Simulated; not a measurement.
Input and command of a calculation (plane waves; scalar-relativistic PAW potentials unless the input names others):

```yaml
crystal:
  lattice:
    - [4.3786217913, 2.922e-07, 0.0]
    - [-2.1893111487, 3.7919975587, 0.0]
    - [0.0, 0.0, 7.2198617558]
  atoms:
    - { symbol: Ga, position: [0.0, 0.0, 0.000476413] }
    - { symbol: Sb, position: [0.0, 0.0, 0.374523587] }
    - { symbol: Ga, position: [0.3333333333, 0.6666666667, 0.500476413] }
    - { symbol: Sb, position: [0.3333333333, 0.6666666667, 0.874523587] }
basis:
  ecutwfc: 420
kpoints:
  mp_grid: { grid: [12, 12, 6] }
hamiltonian:
  xc: pbe
scf:
  occupations: { method: gaussian, width: 0.01 }
  max_iter: 1
output:
  forces: true
  eigenvalues: true
  stress: true
```

```bash
dft run input.yaml --threads 1 --pin off --max-ram 2560MiB --backend cpu --events-out ev --progress --plain --runs-dir out
```

Abridged log:
```
Basis set: ecut = 420 eV, 2335 PW (Γ), exchange–correlation on 60×60×100 points (8 copies of the dense FFT grid, shifted against one another)
Bands: 34, of which v1, the nominal top of the filled ones, is band 28 counted from 1 (27 counted from 0)
Symmetry: 12 space group operations
k-points: 76 of 864 (time reversal used)
SCF iter   1: F=—  HF=-20535.627985 eV  |F-HF|=—  |Δ(HF+E_count)|=         —  Δρ=1.08e-3  dr2=2.68e-3  ethr=1.77e-3  ⟨swp⟩=4.4  Hψ=24371  notcnv=0
```

Task: Find the fault.

Result: The fault is too few SCF iterations (scf.max_iter: not typed → 1, the first being the value of the sound run). Setting it back cures it. The log, from which this was withheld above, says: «Error: did not converge after 1 iterations: dr2 = 2.68e-3 (threshold 1.00e-7), under the density mixer `msr1`, which `scf.mixing.algorithm: auto` chose by the deck's other keys (type `scf.mixing.algorithm: msr1` to keep it); raise `scf.max_iter`, which need not help a stalled SCF, or adjust the mixing (`scf.mixing`) or, under a smearing, its width (`scf.occupations.width` …» The run stopped without converging. A reference run on usual settings, whose relaxation ended at this geometry, converged, and the end of its own relaxation has pressure -0.01 GPa, largest force 0.001 eV/Å, no gap on the mesh.

Time: 15 s on 1 thread of Arm Neoverse V1, on a shared host, peak memory 0.45 GiB.